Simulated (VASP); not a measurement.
Runs of VASP 6.6.1 on AlP. Symmetry: P6_3/mmc, No. 194, hexagonal system. The conventional cell has a = 4.086 Å, b = 4.086 Å, c = 5.502 Å, α = 90.00°, β = 90.00°, γ = 120.00°. Around Al (site symmetry -6m2) lie 3 P at 2.36 Å. P (site symmetry -6m2) has 3 Al at 2.36 Å as nearest neighbours. The cell was built by a generator and needn't be a form met in nature.

```csv
task,level,potentials or basis,cell,k mesh,cutoff (eV),gap on the mesh (eV),pressure (GPa),relaxed volume (Å³/atom)
single point,PBE,"VASP PAW PBE potentials, release 64 (Al, P)","P6_3/mmc, 19.89 Å³/atom",12 × 12 × 6,520,none,-0.1,-
single point,LDA,"VASP PAW LDA potentials, release 64 (Al, P)","P6_3/mmc, 19.07 Å³/atom",6 × 6 × 4,520,none,0.0,-
relaxation of cell and atoms,PBE,"VASP PAW PBE potentials, release 64 (Al, P)",relaxed,12 × 12 × 6,600,none,0.0,19.88
single point,r2SCAN,"VASP PAW PBE potentials, release 64 (Al, P)","P6_3/mmc, 19.63 Å³/atom",6 × 6 × 4,520,0.03,(a),-
relaxation of cell and atoms,r2SCAN,"VASP PAW PBE potentials, release 64 (Al, P)",relaxed,6 × 6 × 4,600,0.03,0.0,19.56
```

Alike in all rows: no spin polarisation; smearing fermi-dirac 0.02 eV.

Fill in the values left out.

(a) -0.3.

Caveats: the PAW data sets were made with another functional, which shifts forces and pressure a little (some runs); the volume moved by over 15 % at a fixed basis, so the end points are rough (some runs).

A k mesh can miss the band edges.

A gap of «none» marks a metal or a gap under the smearing width.

Wall-clock times with 4 atoms in the input: LDA single point, 13 s; PBE single point, 39 s; r2SCAN single point, 50 s; PBE cell relaxation, 3.3 min; r2SCAN cell relaxation, 6.7 min. They ran on one MPI rank of AMD EPYC 9R45 (Zen 5). Launch command: `mpirun -np 1 vasp_std > vasp.out`. This isn't a like-for-like benchmark. The hosts were shared, so the times are rough.
